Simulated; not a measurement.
## La4Fe4As4HO4: frames of a relaxation, H_i, charge +0, atoms relaxed at the host's cell

Computed with a plane-wave PAW code (scalar-relativistic, PAW set soft_2): PBE, no spin polarisation, 420 eV cutoff, k-mesh 4×4×3 shifted by half a step.

Positions in Å and forces in eV/Å; free energies count from the last frame.

```
17
Lattice="-4.017 -4.017 0.000 4.017 -4.017 0.000 0.000 0.000 8.639" Properties=species:S:1:pos:R:3:forces:R:3 pbc="T T T" step=1 dE=1.313eV
La   -2.035   -3.974    1.227    1.022   -0.540    0.018
La    2.039   -4.042    1.171   -0.453    0.434    0.819
La    0.000   -6.026    7.386   -0.207    0.197   -0.245
La    0.000   -2.009    7.386    0.208   -0.155   -0.238
Fe   -4.025   -3.961    4.296    0.115   -0.953   -0.374
Fe    0.000   -4.017    4.319    0.013   -0.294    0.286
Fe    2.009   -2.009    4.319    0.032    0.006   -0.193
Fe   -2.009   -2.009    4.319    0.153    0.029   -0.253
O     0.000   -4.017    0.000   -0.003    0.019   -0.418
O    -0.009    0.007   -0.055    0.180   -0.040   -0.502
O     2.009   -2.009    0.000   -0.029    0.119   -0.242
O    -2.009   -2.009    0.000    0.023   -0.049   -0.401
As   -2.009   -4.017    5.514   -0.141    0.018   -0.137
As    2.009   -4.017    5.514    0.106   -0.003   -0.108
As    0.021   -2.069    3.112   -0.177    0.256    0.232
As    0.006   -6.041    3.113   -0.054    1.024   -0.039
H     0.098   -0.042    2.104   -0.788   -0.067    1.794
```

```
17
Lattice="-4.017 -4.017 0.000 4.017 -4.017 0.000 0.000 0.000 8.639" Properties=species:S:1:pos:R:3:forces:R:3 pbc="T T T" step=3 dE=0.301eV
La   -1.947   -4.026    1.229   -0.486    0.259   -0.307
La    2.001   -4.004    1.245    0.151   -0.254   -0.507
La   -0.016   -6.013    7.353    0.358   -0.320    0.043
La    0.021   -2.018    7.352   -0.288    0.325    0.035
Fe   -4.016   -4.001    4.191    0.023   -0.276   -1.355
Fe    0.002   -4.021    4.358    0.010   -0.083    0.258
Fe    2.011   -2.009    4.284    0.040    0.006    0.009
Fe   -2.004   -2.007    4.281    0.018   -0.023   -0.006
O     0.012   -4.015   -0.054    0.030   -0.010    0.039
O     0.006    0.004   -0.080    0.008    0.000    0.326
O     2.009   -2.004   -0.028    0.071   -0.024    0.017
O    -2.003   -2.008   -0.029    0.037    0.015   -0.001
As   -2.041   -4.017    5.476    0.051    0.023   -0.159
As    2.046   -4.019    5.476   -0.050    0.004   -0.142
As    0.012   -2.091    3.104   -0.069   -0.129    0.025
As    0.006   -5.965    3.095    0.001    0.434    0.024
H    -0.003   -0.046    2.476    0.094    0.054    1.705
```

```
17
Lattice="-4.017 -4.017 0.000 4.017 -4.017 0.000 0.000 0.000 8.639" Properties=species:S:1:pos:R:3:forces:R:3 pbc="T T T" step=7 dE=0.000eV
La   -1.988   -4.019    1.191   -0.001   -0.001    0.000
La    2.001   -4.019    1.191   -0.001    0.000   -0.001
La    0.006   -6.035    7.329    0.001    0.001    0.001
La    0.006   -2.004    7.328    0.001    0.000    0.001
Fe   -4.011   -4.019    4.152    0.000    0.000    0.001
Fe    0.007   -4.019    4.405    0.000   -0.001   -0.007
Fe    2.015   -2.011    4.282    0.001    0.000    0.004
Fe   -2.002   -2.011    4.283    0.000    0.000    0.003
O     0.007   -4.019   -0.080    0.000    0.000   -0.002
O     0.007   -0.002   -0.023    0.000    0.000    0.000
O     2.015   -2.011   -0.065    0.001    0.001    0.000
O    -2.002   -2.010   -0.065    0.000   -0.001    0.000
As   -2.046   -4.019    5.465    0.000    0.000    0.000
As    2.059   -4.019    5.465    0.000    0.000    0.000
As    0.006   -2.122    3.104    0.000    0.002    0.000
As    0.007   -5.917    3.104   -0.001   -0.002    0.001
H     0.007   -0.003    2.657   -0.001    0.001   -0.001
```

Wall time of the runs: PBE single point (16 atoms), 2.3 s; PBE cell relaxation (2 runs, 8 atoms), 15 to 20 s each; PBE relaxation (17 atoms), 2 min. They ran on 8 threads of Arm Neoverse V1. Launch command: `dft run input.yaml --threads 8 --pin off --max-ram 14336MiB --backend cpu --events-out ev --progress --plain --runs-dir out`. This isn't a like-for-like benchmark. The machines were shared, so the times are rough. The program was a development build.
